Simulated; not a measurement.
## NaSbH: reading a single point

```yaml
crystal:
  lattice:
    - [4.09246, 0.00000, 0.00000]
    - [0.00000, 4.08531, 0.00000]
    - [1.63931, 0.00000, 6.80271]
  atoms:
    - { symbol: Sb, position: [0.93700, 0.25000, 0.22700] }
    - { symbol: Sb, position: [0.06300, 0.75000, 0.77300] }
    - { symbol: Na, position: [0.49100, 0.25000, 0.82900] }
    - { symbol: Na, position: [0.50900, 0.75000, 0.17100] }
    - { symbol: H, position: [0.66800, 0.25000, 0.38600] }
    - { symbol: H, position: [0.33200, 0.75000, 0.61400] }
```

The numbers come from plane-wave PAW DFT: PBE, no spin polarisation, 420 eV, 8×7×5 Γ-centred k points, fermi-dirac occupations (width 0.0548 eV). Nothing was relaxed.

Contacts: Sb–H at 1.37 Å: least valence density 1.41 e/Å³ and ELF 0.58 there. Na–H at 2.71 Å: least valence density 0.09 e/Å³ and ELF 0.06 there. Na–Sb at 2.78 Å: least valence density 0.14 e/Å³ and ELF 0.07 there. These are pseudo-fields; inside the PAW spheres they differ from the all-electron ones.
Stress: The pressure is 20.9 GPa (compression positive), so with the atoms held at these fractions the cell would first expand; the forces are large, so a full relaxation may end otherwise. The principal stresses 7.9, 9.5, 45.2 GPa differ, so its shape would change too.
Formation energy: 0.78 eV an atom against the elements' usual phases (free molecules for gases, crystals otherwise, with no correction for O₂ or N₂), so at this geometry it isn't bound against them. Relaxing would lower it.
Charges: Bader charges in e: Na +0.76, Sb -0.39, H -0.37. In the mean Na gives up most and Sb takes most.
Forces: The largest is on H6 (and as large on other atoms): 10.43 eV/Å, components (6.07, 0.00, -8.48). It makes 178° with the line to a nearest neighbour, Sb2 at 1.37 Å, pointing away from it.
At the Fermi level: It is a metal, with about 2.9 states/eV a cell as the mean within 0.25 eV of the Fermi level, mostly Sb p (89 %).

Origin: a known structure type with other elements, at an estimated volume, so it need not be a known compound. Caveats: atoms or cell far from equilibrium.

Timing: the run behind this (6 atoms in its input) took 91 s of wall time on one thread (processor not recorded). The program was a development build.
